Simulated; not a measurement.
## A sheet of PdBrCl under strain

A free-standing layer, 3 atoms in a cell of 3.688 × 3.688 Å at 120° (1T type), 2.89 Å between its outer nuclei, built from a prototype, its stability not tested in these runs. The program: PBE+D3(BJ), PAW, 420 eV, 15×15×1 mesh. It is strained by x per cent equally along both axes, atoms relaxed; y is the tensile stress along x per length. The small cell can't ripple, as a free sheet would under compression.

| x (%) | y (N/m) | vacuum level over E_F (eV) |
| --- | --- | --- |
| -4.0 | -1.38 | 5.86 |
| -2.0 | -0.58 | 5.88 |
| 0.0 | 0.01 | 5.90 |
| 2.0 | 0.40 | 5.92 |
| 4.0 | 0.67 | 5.94 |
| 7.0 | ? | ? |

**Question.** Fit y = c1 x + c2 x² to the other rows, give the stiffness, and predict the missing row.

**Answer.** Least squares on the rows shown. y = 0.2540 x − 0.02221 x². The stiffness C11 + C12 is 100 c1 = 25 N/m. With a term in x³ added, the coefficient of x becomes 0.2413, 5 % less, which shows how far this figure hangs on the form. At x = 7.0 the fit asked for gives 0.69 N/m. The run gave 1.10 N/m, so the fit is 0.41 N/m too low, 17 % of the span of the series, against an rms of 0.01 N/m on the fitted rows. The row lies outside the fitted range. With a term in x³ added, a fit to the same known rows predicts 0.92 N/m, which recovers part of the miss; the known rows don't hold the rest. The parabola turns at x = 5.7, between the two outer rows, which can neither show nor exclude a turn there.

In the withheld run the vacuum level lies 6.00 eV over E_F. Spin polarisation was left out, and a magnetic state may lie lower.

Wall times with 3 atoms in the input, where recorded: PBE+D3(BJ) relaxation (5 runs), 1.8 to 2.6 min each; PBE+D3(BJ) cell relaxation, 3.1 min. They ran on one thread (processor not recorded). The times give a sense of scale, and aren't a controlled comparison. The program was a development build.
